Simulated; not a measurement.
Bulk crystal (LaSi$_{2}$) after relaxation:

```cif
data_structure
_symmetry_space_group_name_H-M 'I4_1/amd:1'
_symmetry_Int_Tables_number 141
_cell_length_a 4.3312
_cell_length_b 4.3312
_cell_length_c 13.9107
_cell_angle_alpha 90.000
_cell_angle_beta 90.000
_cell_angle_gamma 90.000
_cell_volume 260.96
loop_
_atom_site_label
_atom_site_type_symbol
_atom_site_symmetry_multiplicity
_atom_site_Wyckoff_symbol
_atom_site_fract_x
_atom_site_fract_y
_atom_site_fract_z
_atom_site_occupancy
La1 La 4 a 0.00000 0.00000 0.00000 1
Si1 Si 8 e 0.00000 0.00000 0.41520 1
```

Miller indices refer to the conventional cell of I4_1/amd (No. 141), a = 4.331 Å, b = 4.331 Å, c = 13.911 Å, α = 90.00°, β = 90.00°, γ = 90.00°.

The (110) slab of 8 planes, 10.7 Å thick with 15 Å of vacuum as cut; outer planes LaSi2 (top) and LaSi2 (bottom).

Theory: DFT PBE, scalar-relativistic, plane waves, PAW. Cutoff 420 eV; k points 6×5×1 on the computed 24-atom cell (Γ-centred); Gaussian smearing, width 0.10 eV; no spin polarisation. The cell repeats along c with a dipole correction in the vacuum.

With the atoms at the bulk's places:

For the slab as cut, the surface energy (mean of both faces) is 0.85 J/m². The work function is 3.38 eV.

Problem. What changes when all atoms relax?

Solution. The energy falls by 0.062 J/m² a face, and the largest move is 0.15 Å.

```
Surface energy (mean of both faces) : 0.78 J/m²
Work function                       : 3.54 eV
```

```csv
plane (bottom to top),atoms,"spacing to next, bulk (Å)",relaxed (Å),change (%),rumpling (Å)
1,LaSi2,1.531,1.389,-9.3,0.108
2,LaSi2,1.531,1.594,+4.1,0.173
3,LaSi2,1.531,1.524,-0.5,0.059
4,LaSi2,1.531,1.553,+1.4,0.046
5,LaSi2,1.531,1.524,-0.5,0.046
6,LaSi2,1.531,1.594,+4.1,0.059
7,LaSi2,1.531,1.389,-9.3,0.173
8,LaSi2,,,,0.108
```

Slabs this thin can still miss converged surface energies by a few hundredths of a J/m² and work functions by about a tenth of an eV.

Spin-orbit coupling is left out, which matters for the bands of heavy elements.

γ = (E_slab − N·E_bulk)/2A = 4.169 eV / (2 × 42.60 Å²) = 48.9 meV/Å² = 0.78 J/m², with N = 24 atoms. The top two spacings change in opposite senses (-9.3 and +4.1 %). The top plane, flat in the bulk, buckles with Si 0.11 Å above La.

Relaxation lowers the surface energy only modestly, from 0.85 to 0.78 J/m², yet it reshapes the outer layers clearly. The cut severs Si–Si links of the three-connected silicon network, leaving each surface Si short of a neighbour. Stronger bonding to the layer beneath probably drives the 9.3 % contraction, and the expansion below it fits the usual alternating response. The decay inward is not smooth: the central spacing changes more than its neighbours, and the buckling peaks in the second plane rather than the outermost.

The rise in work function from 3.38 to 3.54 eV fits the buckling. La donates charge to the silicon network, so Si standing above La adds a dipole with its negative end outward, though electronic redistribution may contribute as well. Because every plane has the bulk composition, the surface energy doesn't depend on the silicon chemical potential, but this one termination cannot show whether (110) is a preferred facet or whether a reconstruction or an off-stoichiometric surface would lie lower.

Wall time of the runs, where recorded: PBE single point (2 runs, 6 to 24 atoms), 9.1 s to 1.7 min each; PBE cell relaxation (6 atoms), 77 s; PBE relaxation (24 atoms), 9.1 min. They ran on 4 threads of Arm Neoverse V1. Launch command: `dft run input.yaml --threads 4 --pin off --max-ram 10240MiB --backend cpu --events-out ev --progress --plain --runs-dir out`. The times give a sense of scale, and aren't a controlled comparison. The hosts were shared, and the program was a development build.
